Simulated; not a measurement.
input.yaml

```yaml
crystal:
  lattice:
    - [12.0, 0.0, 0.0]
    - [0.0, 12.3, 0.0]
    - [0.0, 0.0, 12.6]
  atoms:
    - { symbol: I, position: [0.5, 0.5, 0.3940549086] }
    - { symbol: I, position: [0.5, 0.5, 0.6059450914] }
hamiltonian:
  xc: r2scan
  pseudopotentials:
    kind: paw
    paw:
      I: "pseudopotentials/I.paw"
basis:
  ecutwfc: 500
  fft_grid_basis: typed
kpoints:
  mp_grid: { grid: [1, 1, 1], shift: [0, 0, 0] }
magnetization:
  spin_polarized: false
scf:
  occupations: { method: fermi_dirac, width: 0.01 }
```

Output

```
Engine: dft, x86_64-unknown-linux-gnu
Pseudopotentials: kind: paw
Pseudopotential: I, paw, valence charge 17, recommended cutoff 500 eV (meta_gga) 
Functional definition: r2SCAN
  parameter k0 = 0.174
  parameter k1 = 0.065
  parameter a1 = 4.9479
  exchange = r2scan_x(k0 = k0, k1 = k1, a1 = a1)
  correlation = r2scan_c
Crystal: 2 atoms, lattice volume = 1859.760 Å³
Basis set: ecut = 500 eV, 47207 PW (Γ), exchange–correlation on 360×360×384 points (64 copies of the dense FFT grid, shifted against one another)
Bands: 21, of which v1, the nominal top of the filled ones, is band 17 counted from 1 (16 counted from 0)
Symmetry: 8 space group operations
Space group: Pmmm (ITA 47), of the structure as read, at distance tolerance 1.2e-4 Å
k-points: 1
Non-local potential: I, projectors of the file, l = 0: 2, l = 1: 2, l = 2: 2, l = 3: 2
PAW form: soft (Blöchl's): semilocal exchange-correlation on the pseudo side does not see the compensation charge
PAW frozen core: I, regenerated for the run's functional (the file was generated under x = pbe(κ = 0.804, μ = 0.2195149727645171), c = pbe(β = 0.06672455060314922))
PAW one-centre angular grid: I, 590 points (default); XC on 160 Gauss nodes
Initial density: superposition of atomic densities (neutral atoms: chi_scale 0, normalization atom), corrected by the library's trained network
Initial wavefunctions: pseudopotential atomic-orbital guess
Functional: x = r2scan, c = r2scan; τ floored in thin density (d = 2e-4 eV/Å³)
SCF iter   1: F=—  HF=-15055.570777 eV  |F-HF|=—  |Δ(HF+E_count)|=         —  Δρ=6.08e-4  dr2=8.80e-3  dr2_τ=4.84e-3  ethr=1.77e-3  ⟨swp⟩=10.0  Hψ=137  notcnv=0
SCF iter   2: F=—  HF=-15055.574718 eV  |F-HF|=—  |Δ(HF+E_count)|=   3.94e-3  Δρ=3.06e-4  dr2=1.84e-3  dr2_τ=4.44e-5  ethr=2.59e-5  ⟨swp⟩=8.0  Hψ=70  notcnv=0
SCF iter   3: F=—  HF=-15055.574878 eV  |F-HF|=—  |Δ(HF+E_count)|=   1.60e-4  Δρ=1.31e-4  dr2=2.70e-4  dr2_τ=1.29e-5  ethr=5.42e-6  ⟨swp⟩=6.0  Hψ=53  notcnv=0
SCF iter   4: F=—  HF=-15055.575408 eV  |F-HF|=—  |Δ(HF+E_count)|=   5.30e-4  Δρ=4.26e-5  dr2=2.85e-5  dr2_τ=1.01e-6  ethr=7.94e-7  ⟨swp⟩=6.0  Hψ=48  notcnv=0
SCF iter   5: F=—  HF=-15055.575710 eV  |F-HF|=—  |Δ(HF+E_count)|=   3.02e-4  Δρ=9.06e-6  dr2=1.85e-6  dr2_τ=6.82e-8  ethr=8.39e-8  ⟨swp⟩=10.0  Hψ=62  notcnv=0
SCF iter   6: F=-15055.575714 eV  HF=-15055.575712 eV  |F-HF|=2.54e-6  |Δ(HF+E_count)|=   1.16e-6  Δρ=1.82e-6  dr2=6.51e-8  dr2_τ=1.96e-9  ethr=2.94e-10  ⟨swp⟩=3.0  Hψ=84  notcnv=0
SCF 1 converged in 6 iterations: F = -15055.575714 eV  dr2 = 6.51e-8
SCF converged after 6 iterations
Free energy (F): -15055.575714 eV
Harris-Foulkes:  -15055.575712 eV  (|F-HF|=2.54e-6)
Internal energy: -15055.575714 eV  (E = F + TS)
E sigma→0 (E₀):  -15055.575714 eV
Fermi energy:    -4.962368 eV
--- Per-component energies (eV) ---
  E_band       = -1166.953356
  E_kinetic    = 375.402939
  E_local      = -9762.133950  (includes V_loc(G=0)·N_el)
  E_nonlocal   = -182.338029
  E_hartree    = 4757.233154
  E_xc         = -239.596059
  E_vxc        = -277.885431  (∫ρ·V_xc dr)
  E_paw        = -9675.904090  (= ΣΔE_a)
  E_vpaw       = -852.300428  (= ΣTr[D̂ρ^β])
  E_aug_tail   = -0.000062  (compensation charges beyond the density's cutoff)
  E_vtau       = 17.842597  (kinetic-family band-sum trace: ∫τ·v_τ [+ j·A + Jᵃ·Aᵃ] dr)
  E_ewald      = -328.385724
  E_core_change = 0.146106  (= ΣΔE_core)
  E_smearing   = -0.000000  (= −TS)
  E_closure    = 0.000000  (closes the sum)
  Σ components = -15055.575714   (vs F -15055.575714, Δ=0.00e0)
```

Command:

```sh
dft run input.yaml --threads 1 --pin off --max-ram 3584MiB --backend cpu --events-out ev --progress --plain --runs-dir out
```

On 1 thread of Intel(R) Xeon(R) Platinum 8259CL CPU @ 2.50GHz (Skylake/Cascade Lake) (shared host) this took about 47 s of wall time and 47 s of CPU time.
